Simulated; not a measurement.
The numbers come from plane-wave PAW DFT: r2SCAN, no spin polarisation, 500 eV, 9×9×7 Γ-centred k points, cold occupations (width 0.0191 eV). Nothing was relaxed.

Computed maps in the lattice plane spanned by a (left to right, 3.32 Å, 10 points from zero) and b (bottom to top, 3.32 Å, 10 points from zero), 120° apart, at height 0.500 along c. The fields are smooth PAW ones with compensation charges, not the true ones near nuclei.

Valence density. Digits on a logarithmic scale: 0 up to 0.03 e/Å³, each further digit a factor of 1.6, 9 from 1.3 e/Å³ up:
```
3456776543
4567776544
6676676655
7776777666
7777777777
7666777677
6556676676
4445677765
3345677654
3346777643
```

Problem. The cell is YB₂. Which atoms lie within 0.2 Å of this plane, and where (fractions of a and b)?

Solution. B at (0.33, 0.67), B at (0.67, 0.33). The whole cell:
```
Y B
1.0
     3.32037    0.00000    0.00000
    -1.66019    2.87553    0.00000
     0.00000    0.00000    3.58600
Y B
1 2
Cartesian
  0.0000 0.0000 0.0000
  -0.0002 1.9171 1.7930
  1.6600 0.9584 1.7930
```

Origin: a known structure type with other elements, at an estimated volume, so it need not be a known compound.

Timing: the run behind this (3 atoms in its input) needed 18 s on one thread (processor not recorded). The program was a development build.
